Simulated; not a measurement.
An input (plane waves, PAW) for ScPt (CsCl-type structure) that has something wrong with it:

```yaml
crystal:
  lattice:
    - [3.3048517927, 0.0, 0.0]
    - [0.0, 3.3048517927, 0.0]
    - [0.0, 0.0, 3.3048517927]
  atoms:
    - { symbol: Sc, position: [0.0, 0.0, 0.0] }
    - { symbol: Pt, position: [0.5, 0.5, 0.5] }
basis:
  ecutwfc: 420
  ecutrho_ratio: 4
kpoints:
  mp_grid: { grid: [10, 10, 10] }
hamiltonian:
  xc: pbe
scf:
  occupations: { method: gaussian, width: 0.05 }
  max_iter: 60
output:
  forces: true
  stress: true
accuracy: [1, 2]
```

Launched as:
```sh
dft run input.yaml --threads 2 --pin off --max-ram 2662MiB --backend cpu --events-out ev --progress --plain --runs-dir out
```

Q: What is wrong with it?

A: A value of the wrong type. Against the sound input: accuracy: [1, 2] (the cap on iterations is only a precaution).

What the program printed:

```
Error: YAML parse error: error: line 22 column 11: expected string scalar
  --> <input>:22:11
   |
```

The input was refused before any iteration. Cost: 0.02 s on 2 threads of Arm Neoverse V2, with other jobs on the host, peak memory 0.022 GiB. The run before the change (PBE, 420 eV, 10×10×10 mesh) gave:

```tsv
run	P (GPa)	gap on the mesh (eV)	cell moment (μB)	largest force component (eV/Å)
sound	0.0	metal	–	0.000
```

The start was a prototype's sites filled with these elements; the Crystallography Open Database holds the compound in this structure.
